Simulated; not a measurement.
Level of theory: DFT PBE, scalar-relativistic, plane waves, PAW. Each cell gets a short relaxation within its symmetry: 420 eV, a coarse mesh through Γ, smearing of 0.2 eV, at most 16 steps to 0.08 eV/Å and 0.8 GPa. No spin polarisation. Energies are free energies per atom, good to about 0.1 eV/atom between metallic cells, end volumes are rough, and groups of ends are read at 0.1 Å.

Two trial cells of ZnGa₄O₂, not yet relaxed:

A.

```cif
data_structure
_symmetry_space_group_name_H-M 'P6/mmm'
_symmetry_Int_Tables_number 191
_cell_length_a 4.8130
_cell_length_b 4.8130
_cell_length_c 5.2822
_cell_angle_alpha 90.000
_cell_angle_beta 90.000
_cell_angle_gamma 120.000
_cell_volume 105.97
loop_
_atom_site_label
_atom_site_type_symbol
_atom_site_symmetry_multiplicity
_atom_site_Wyckoff_symbol
_atom_site_fract_x
_atom_site_fract_y
_atom_site_fract_z
_atom_site_occupancy
Zn1 Zn 1 a 0.00000 0.00000 0.00000 1
Ga1 Ga 3 f 0.50000 0.00000 0.00000 1
Ga2 Ga 1 b 0.00000 0.00000 0.50000 1
O1 O 2 c 0.33333 0.66667 0.00000 1
```

B.

```cif
data_structure
_symmetry_space_group_name_H-M 'I-42m'
_symmetry_Int_Tables_number 121
_cell_length_a 4.6700
_cell_length_b 4.6700
_cell_length_c 9.3600
_cell_angle_alpha 90.000
_cell_angle_beta 90.000
_cell_angle_gamma 90.000
_cell_volume 204.13
loop_
_atom_site_label
_atom_site_type_symbol
_atom_site_symmetry_multiplicity
_atom_site_Wyckoff_symbol
_atom_site_fract_x
_atom_site_fract_y
_atom_site_fract_z
_atom_site_occupancy
Zn1 Zn 2 a 0.00000 0.00000 0.00000 1
Ga1 Ga 8 i 0.29000 0.71000 0.14000 1
O1 O 4 d 0.50000 0.00000 0.25000 1
```

Question: Which is lower as given, and which after relaxing?

Answer: As given, B is lower by 5.29 eV/atom. Relaxed, B is lower by 0.74 eV/atom, so the order holds. A goes from P6/mmm at 15.1 Å³/atom to P6/mmm at 27.4 Å³/atom and gains 4.84 eV/atom. B goes from I-42m at 14.6 Å³/atom to I-42m at 16.9 Å³/atom and gains 0.29 eV/atom. The closest pair in A goes from Ga–O at 1.39 Å to Ga–O at 1.92 Å. The closest pair in B goes from Ga–O at 1.96 Å to Ga–O at 2.06 Å. At the end: counting Ga or Zn atoms around O (for each partner element, those within 1.25 times its shortest distance or 1.15 times the sum of covalent radii, where it is the nearest in units of that sum or under 1.3), A has O 3 and B has O 4.

Run times: of two of the runs behind this (PBE cell relaxation; inputs of 7 atoms), the shorter took 2.8 min of wall time and the longer 6.1 min, on one thread of Intel Xeon at 2.5 GHz (Skylake/Cascade Lake). Launch command: `dft run input.yaml --threads 1 --pin off --max-ram 2560MiB --backend cpu --events-out ev --progress --plain --runs-dir out`. The hosts were shared, and the program was a development build.
